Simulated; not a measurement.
# LaP (Fm-3m): the equilibrium volume

At what volume is LaP (Fm-3m) free of pressure? The start comes from a prototype table, not from a measured structure.

Method: DFT PBE, scalar-relativistic, plane waves, PAW.

1 further run of the same task is left out (set aside as unsound or not needed).

### 1 The starting structure

The structure is cubic, space group Fm-3m (No. 225). Conventional cell: a = 6.045 Å, b = 6.045 Å, c = 6.045 Å, α = 90.00°, β = 90.00°, γ = 90.00°. Around La (site symmetry m-3m) lie 6 P at 3.02 Å. P (site symmetry m-3m) has 6 La at 3.02 Å as nearest neighbours.

Coordinates:

```cif
data_structure
_symmetry_space_group_name_H-M 'Fm-3m'
_symmetry_Int_Tables_number 225
_cell_length_a 6.0450
_cell_length_b 6.0450
_cell_length_c 6.0450
_cell_angle_alpha 90.000
_cell_angle_beta 90.000
_cell_angle_gamma 90.000
_cell_volume 220.90
loop_
_atom_site_label
_atom_site_type_symbol
_atom_site_symmetry_multiplicity
_atom_site_Wyckoff_symbol
_atom_site_fract_x
_atom_site_fract_y
_atom_site_fract_z
_atom_site_occupancy
La1 La 4 b 0.50000 0.00000 0.00000 1
P1 P 4 a 0.00000 0.00000 0.00000 1
```

### 2 The first run (PBE, 6×6×6 mesh)

input.yaml reads:

```yaml
crystal:
  lattice:
    - [0.0, 3.02250808, 3.02250808]
    - [3.02250808, 0.0, 3.02250808]
    - [3.02250808, 3.02250808, 0.0]
  atoms:
    - { symbol: La, position: [0.5, 0.5, 0.5] }
    - { symbol: P, position: [0.0, 0.0, 0.0] }
basis:
  ecutwfc: 420
kpoints:
  mp_grid: { grid: [6, 6, 6] }
hamiltonian:
  xc: pbe
scf:
  occupations: { method: gaussian, width: 0.1 }
output:
  forces: true
  stress: true
  eigenvalues: true
```

The run is started by

```sh
$ dft run input.yaml --threads 8 --pin off --max-ram 14336MiB --backend cpu --events-out ev --progress --plain --runs-dir out
```

The log of the run, shortened:

```text
Warning: RAYON_NUM_THREADS=8 ignored (pool sized by the plan → 8); use --threads N
[...]
Pseudopotentials: kind: paw
Pseudopotential: La, paw, valence charge 11, recommended cutoff 420 eV (normal), La.paw
Pseudopotential: P, paw, valence charge 5, recommended cutoff 420 eV (normal), P.paw
Functional definition: PBE
[...]
Crystal: 2 atoms, lattice volume = 55.225 Å³
Basis set: ecut = 420 eV, 1067 PW (Γ), exchange–correlation on 60×60×60 points (8 copies of the dense FFT grid, shifted against one another)
Bands: 12, of which v1, the nominal top of the filled ones, is band 8 counted from 1 (7 counted from 0)
Symmetry: 48 space group operations
Space group: Fm-3m (ITA 225), of the structure as read, at distance tolerance 3.8e-5 Å
k-points: 16 of 216
[...]
SCF iter   1: F=—  HF=-7008.952678 eV  |F-HF|=—  |Δ(HF+E_count)|=         —  Δρ=1.00e-3  dr2=1.19e-3  ethr=1.77e-3  ⟨swp⟩=4.7  Hψ=1000  notcnv=0
[...]
SCF iter   6: F=-7008.951731 eV  HF=-7008.951731 eV  |F-HF|=1.27e-8  |Δ(HF+E_count)|=   3.92e-8  Δρ=9.58e-6  dr2=3.19e-8  ethr=6.25e-10  ⟨swp⟩=5.8  Hψ=959  notcnv=0
[...]
SCF converged after 6 iterations
Free energy (F): -7008.951731 eV
[...]
E sigma→0 (E₀):  -7008.951142 eV
Entropy (-TS):   -0.001176 eV (-0.588 meV/atom)
Fermi energy:    8.883442 eV
[...]
--- Forces (eV/Å), atoms counted from 1 ---
  atom   1  La     0.00000000     0.00000000    -0.00000000
  atom   2  P     -0.00000000    -0.00000000     0.00000000
[...]
--- Stress (GPa, compression-positive) ---
        0.348261       0.000000       0.000000
       -0.000000       0.348261      -0.000000
        0.000000       0.000000       0.348261
  P = ⅓ Tr σ = 0.3483 GPa (3.483 kbar)
--- Band table (eV; the first three rows and the last of 16) ---
  k-point 0: bands = ["-22.9243", "-6.4459", "-6.4459", "-6.4459", "-0.2819", "8.9489", "8.9489", "8.9489", "10.6604", "10.6604", "10.6604", "11.4472"]
[...]
```

Run time: 0.25 s. Hardware: 8 threads of Intel Xeon 6975P-C (Granite Rapids), shared host; peak memory 0.39 GiB.

In short: volume 27.612 Å³/atom, pressure 0.35 GPa, a metal on this mesh.

### 3 Full relaxation

Changes to input.yaml since step 2:

```diff
@@ -11,3 +11,3 @@
 kpoints:
-  mp_grid: { grid: [6, 6, 6] }
+  mp_grid: { grid: [10, 10, 10] }
 hamiltonian:
@@ -15,3 +15,3 @@
 scf:
-  occupations: { method: gaussian, width: 0.1 }
+  occupations: { method: gaussian, width: 0.05 }
 output:
@@ -20 +20,10 @@
   eigenvalues: true
+  write_density: true
+  write_potential: true
+  elf: true
+  volumetric_format: npy
+relax:
+  adjacent_minimum: "off"
+  f_tol: 0.005
+  max_steps: 80
+  cell: { stress_tol: 0.05 }
```

The run is started by

```sh
$ dft run input.yaml --threads 8 --pin off --max-ram 14336MiB --backend cpu --events-out ev --progress --plain --runs-dir out
```

The log of the run, shortened:

```text
Warning: RAYON_NUM_THREADS=8 ignored (pool sized by the plan → 8); use --threads N
[...]
Pseudopotentials: kind: paw
Pseudopotential: La, paw, valence charge 11, recommended cutoff 420 eV (normal), La.paw
Pseudopotential: P, paw, valence charge 5, recommended cutoff 420 eV (normal), P.paw
Functional definition: PBE
[...]
Crystal: 2 atoms, lattice volume = 55.225 Å³
Basis set: ecut = 420 eV, 1067 PW (Γ), exchange–correlation on 60×60×60 points (8 copies of the dense FFT grid, shifted against one another)
Bands: 12, of which v1, the nominal top of the filled ones, is band 8 counted from 1 (7 counted from 0)
Symmetry: 48 space group operations
Space group: Fm-3m (ITA 225), of the structure as read, at distance tolerance 3.8e-5 Å
k-points: 47 of 1000
[...]
SCF iter   1: F=—  HF=-7008.959975 eV  |F-HF|=—  |Δ(HF+E_count)|=         —  Δρ=1.02e-3  dr2=1.20e-3  ethr=1.77e-3  ⟨swp⟩=5.0  Hψ=3092  notcnv=0
[...]
--- Stress (GPa, compression-positive) ---
       -0.001316      -0.000000      -0.000000
        0.000000      -0.001316      -0.000000
       -0.000000      -0.000000      -0.001316
  P = ⅓ Tr σ = -0.0013 GPa (-0.013 kbar)
--- Band table (eV; the first three rows and the last of 47) ---
  k-point 0: bands = ["-22.9887", "-6.5101", "-6.5101", "-6.5101", "-0.3217", "8.8998", "8.8998", "8.8998", "10.6131", "10.6131", "10.6131", "11.3845"]
[...]
--- Relaxed structure (3 steps of the walk, 2 accepted, 1 SCFs on fresh bases) ---
  F+E_penalty+E_count = -7008.95915161 eV   max|allowed force component| = 2.919e-29 eV/Å   (the final SCF, on the basis selected at the relaxed cell)
  cell:  # Å, volume = 55.4530 Å³
    - [5.09537203289559e-35, 3.026669183338215, 3.026669183338215]
    - [3.026669183338215, -3.566760423026913e-34, 3.026669183338215]
    - [3.026669183338215, 3.026669183338215, -2.038148813158236e-34]
  atoms:
    - { symbol: La, position: [0.49999999999999994, 0.49999999999999994, 0.49999999999999994] }
    - { symbol: P, position: [2.052489162059739e-47, -2.0826728262076761e-47, -2.022305497911802e-47] }
```

Run time: 1.3 s. Hardware: 8 threads of Intel Xeon 6975P-C (Granite Rapids), shared host; peak memory 0.46 GiB.

Step by step:

```csv
step,energy from step 1 (meV/atom),largest force component (eV/Å),pressure (GPa),volume (Å³/atom)
1,0.0,0.000,0.30,27.612
2,0.0,0.000,-0.31,27.844
3,-0.1,0.000,0.00,27.726
4,-0.1,0.000,0.00,27.726
```

Step 1 is the start. Step 2 was tried and not accepted. Step 4 repeats the geometry before it on a plane-wave basis chosen anew for the final cell, which leaves the energy as it was.

Read off: volume 27.726 Å³/atom, pressure 0.00 GPa, no gap.

### 4 The cell, before and after

The cell before and after:

| cell as typed | before | after | change |
| --- | --- | --- | --- |
| a (Å) | 4.274 | 4.280 | +0.1 % |
| b (Å) | 4.274 | 4.280 | +0.1 % |
| c (Å) | 4.274 | 4.280 | +0.1 % |
| volume (Å³/atom) | 27.612 | 27.726 | +0.4 % |
| shortest distance (Å) | 3.023 | 3.027 | +0.1 % |
| space group | Fm-3m | Fm-3m | same |

### 5 Summary of results

| quantity | value |
| --- | --- |
| volume | 27.726 Å³/atom |
| pressure | 0.00 GPa |
| conventional cell | a = 6.053 Å, b = 6.053 Å, c = 6.053 Å, α = 90.00°, β = 90.00°, γ = 90.00° |
| gap on the mesh | none (metal) |

**Reading.** Over the 2 runs shown the cell moved from 27.61 to 27.73 Å³/atom, a change of +0.4 %, where the pressure is zero within 0.01 GPa.
